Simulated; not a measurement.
**Forms of ScF5: one energy to predict**

Theory: DFT PBE, scalar-relativistic, plane waves, PAW. All cells share a 420 eV cutoff and Γ-centred k meshes spaced at most about 0.3 Å⁻¹ (about 0.25 or finer for metals, 2π included). Spin is collinear.

Temperature and zero-point effects are left out. Rows are sorted by volume; energies count from the lowest form computed. Coordination counts F atoms around Sc (those within 1.25 times the shortest such distance or 1.15 times the sum of covalent radii; a plus sign parts nearer from farther groups).

| row | form | source | atoms | coordination | V (Å³/atom) | gap on mesh (eV) | moments | ΔE (meV/atom) |
| --- | --- | --- | --- | --- | --- | --- | --- | --- |
| 1 | F-43m | invented | 6 | Sc 16 | 9.9 | 0 | parallel, 0.5 μB | 571 |
| 2 | P6/mmm | invented | 6 | Sc 6 | 11.2 | 0 | parallel, 0.2 μB | 505 |
| 3 | P4/mmm | invented | 6 | Sc 4 | 14.3 | 0 | parallel, 0.4 μB | 553 |
| 4 | P-62m | invented | 6 | Sc 6 | 15.5 | 0 | parallel, 0.9 μB | ? |
| 5 | P6/mmm | invented | 6 | Sc 2+6 | 17.7 | 0 | parallel, 0.4 μB | 0 |

The cell of row 4:

```xyz
6
Lattice="5.9928 0.0000 0.0000 -2.9964 5.1899 0.0000 0.0000 0.0000 2.9834" Properties=species:S:1:pos:R:3 pbc="T T T"
Sc    0.0000    0.0000    1.4917
F     1.4287    0.0000    0.0000
F     2.2820    3.9526    0.0000
F    -0.7144    1.2373    0.0000
F     2.9964    1.7300    1.4917
F     0.0000    3.4599    1.4917
```

Task: Estimate the missing energy, and say where the row ranks.

Result: 138 meV/atom, which puts it above row 5 and below row 2. Counting F atoms around Sc, row 4 has Sc 6 and the lowest form (row 5) has Sc 2+6.

An observed structure of this formula, if there is one, may be missing.

No dispersion correction is applied, so the spacing and binding between layers, chains or molecules are poorly described (P6/mmm at 17.7 Å³/atom, P-62m, P6/mmm at 11.2 Å³/atom, P4/mmm), and this can change margins and order among such cells. Another magnetic order may lie lower. Cells relaxed within their symmetry can be saddle points. Some types were kept out of the candidates beforehand, so the set may lack a known form.
